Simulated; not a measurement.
Li2Se in the antifluorite structure, relaxed with r2SCAN in a plane-wave code. It is cubic, Fm-3m (No. 225); conventional cell a = 5.987 Å, 17.88 Å³ an atom. Se has 8 Li at 2.59 Å; Li has 4 Se at 2.59 Å.

The axes x, y and z are those of this cell:
```
CELL_PARAMETERS angstrom
0.00000 2.99352 2.99352
2.99352 0.00000 2.99352
2.99352 2.99352 0.00000
ATOMIC_POSITIONS crystal
Se 0.00000 0.00000 0.00000
Li 0.25000 0.25000 0.25000
Li 0.75000 0.75000 0.75000
```

Unstrained: With PBE the valence top lies at Γ and the conduction bottom at X, 2.974 eV higher; the smallest vertical gap, at Γ, is 3.418 eV. The r2SCAN gap is indirect, 3.478 eV (Γ to X), below the direct gap of 4.096 eV at Γ. HSE06 gives an indirect gap of 3.816 eV, from Γ to X; the least direct gap is 4.382 eV at Γ. Meshes: PBE 8×8×8, r2SCAN 8×8×8, HSE06 6×6×6. Strains are changes of length per length. After each strain the atoms were relaxed again with r2SCAN within the symmetry that the strain leaves, so tilts or polar shifts that break it weren't tested; points keep the names that they have in the unstrained zone. (Simulation; spin polarisation is off.)

**Question.** Estimate what epitaxial +4.41 % in the plane normal to [111], free normal strain -1.76 % does to the gap.

**Answer.** PBE: the gap goes from 2.974 to 2.888 eV (-0.086 eV); with r2SCAN the top three valence levels at Γ, degenerate before, become 1+2 from the top over 186 meV. r2SCAN: the gap goes from 3.478 to 3.379 eV (-0.099 eV). HSE06: the gap goes from 3.816 to 3.727 eV (-0.089 eV). The r2SCAN energy rises by 16.5 meV an atom.

**Question.** One strain changed the r2SCAN stress by xx +1.90, yy +1.90, zz +1.90, xy +1.02, xz +1.02, yz +1.02 GPa (compression positive) and the gap by -0.198 eV (PBE), -0.202 eV (r2SCAN), -0.200 eV (HSE06). Which kind of strain was it, and roughly how large?

**Answer.** Uniaxial -4.71 % along [111], other directions held. The pattern of the stress gives the kind; the size needs the stiffness, so it is an estimate.

**Question.** Estimate what uniaxial -2.57 % along x, other directions held does to the gap.

**Answer.** PBE: the gap goes from 2.974 to 2.830 eV (-0.144 eV); with r2SCAN the top three valence levels at Γ, degenerate before, become 1+2 from the top over 86 meV. r2SCAN: the gap goes from 3.478 to 3.332 eV (-0.146 eV). HSE06: the gap goes from 3.816 to 3.669 eV (-0.147 eV). The r2SCAN energy rises by 2.6 meV an atom.

Spin-orbit coupling is left out.

The meshes of the hybrids are coarse, so their gaps aren't converged to the digits shown.

The splittings at Γ are without spin-orbit coupling, which regroups them where it is of like size or larger.

Wall times with 3 atoms in the input: PBE single point (4 runs), 0.93 to 1.6 s each; r2SCAN single point (4 runs), 2.1 to 3 s each; HSE06 single point (4 runs), 33 to 74 s each. They ran on 2 to 4 threads of Arm Neoverse V1 or Arm Neoverse V2. Launch command of the longest: `dft run input.yaml --threads 2 --pin off --max-ram 2211MiB --backend cpu --events-out ev --progress --plain --runs-dir out`. This isn't a like-for-like benchmark. The hosts were shared, so the times are rough. The program was a development build.
